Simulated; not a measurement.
**ScAs (rocksalt): zero-pressure volume and bulk modulus with PBE + D4**

An exercise on one series of results from a longer session: the logs are not shown, and one member is left open.

Method: DFT PBE + D4, scalar-relativistic, plane waves, PAW.

### The system as given

Symmetry: Fm-3m, No. 225, cubic system. Conventional cell: a = 5.487 Å, b = 5.487 Å, c = 5.487 Å, α = 90.00°, β = 90.00°, γ = 90.00°. Sc (site symmetry m-3m) is surrounded by 6 As at 2.74 Å. Around As (site symmetry m-3m) lie 6 Sc at 2.74 Å.

Structure file:

```
Sc As
1.0
     0.00000    2.74350    2.74350
     2.74350    0.00000    2.74350
     2.74350    2.74350    0.00000
Sc As
1 1
Direct
  0.50000 0.50000 0.50000
  0.00000 0.00000 0.00000
```

This cell comes from an earlier session at PBE: 20.650 Å³/atom at -0.12 GPa, on a 8×8×8 mesh, metallic.

Set-up of the first run:

The input, input.yaml:

```yaml
crystal:
  lattice:
    - [0.0, 2.7435020133, 2.7435020133]
    - [2.7435020133, 0.0, 2.7435020133]
    - [2.7435020133, 2.7435020133, 0.0]
  atoms:
    - { symbol: Sc, position: [0.5, 0.5, 0.5] }
    - { symbol: As, position: [0.0, 0.0, 0.0] }
basis:
  ecutwfc: 420
  ecutrho_ratio: 4
kpoints:
  mp_grid: { grid: [8, 8, 8] }
hamiltonian:
  xc: pbe
  dispersion: d4
scf:
  occupations: { method: gaussian, width: 0.05 }
output:
  forces: true
  stress: true
  eigenvalues: true
```

Started as:

```sh
$ dft run input.yaml --threads 4 --pin off --max-ram 8192MiB --backend cpu --events-out ev --progress --plain --runs-dir out
```

Among the steps run: At the given cell; Stepping to 20.235 Å³/atom; Stepping to 19.944 Å³/atom; Volume × 0.98 of the new zero; Volume × 1.02 of the new zero; Volume × 0.96 of the new zero; Volume × 1.04 of the new zero.

One table of the session follows, with a row left open; its other results are not shown here.

It belongs to the step «Energy and pressure against volume». 

| volume (Å³/atom) | energy (meV/atom) | pressure (GPa) |
| --- | --- | --- |
| 19.146 | 9.79 | 4.07 |
| 19.545 | ? | ? |
| 19.944 | 0.00 | -0.01 |
| 20.342 | 2.25 | -1.77 |
| 20.741 | 8.67 | -3.36 |

Q: Estimate the row for volume (Å³/atom) = 19.545 from the others.

Worked estimate for «energy (meV/atom)». A straight line through the neighbours (19.146, 9.79) and (19.944, 0.00) gives 9.79 + (0.00 − 9.79) × (19.545 − 19.146) / (19.944 − 19.146) = 4.89; a parabola fitted to 3 rows on both sides gives 2.51.

The run gave: energy (meV/atom): 2.36; pressure (GPa): 1.93. In «energy (meV/atom)» the line misses by +2.53 and the parabola by +0.15.

Run times: 8 of the runs behind this (inputs of 2 atoms) took 0.49 to 0.53 s of wall time each (median 0.52 s), on 4 threads of Arm Neoverse V1. Among them: PBE single point, 0.49 s. The hosts were shared, so the times are rough. The program was a development build.
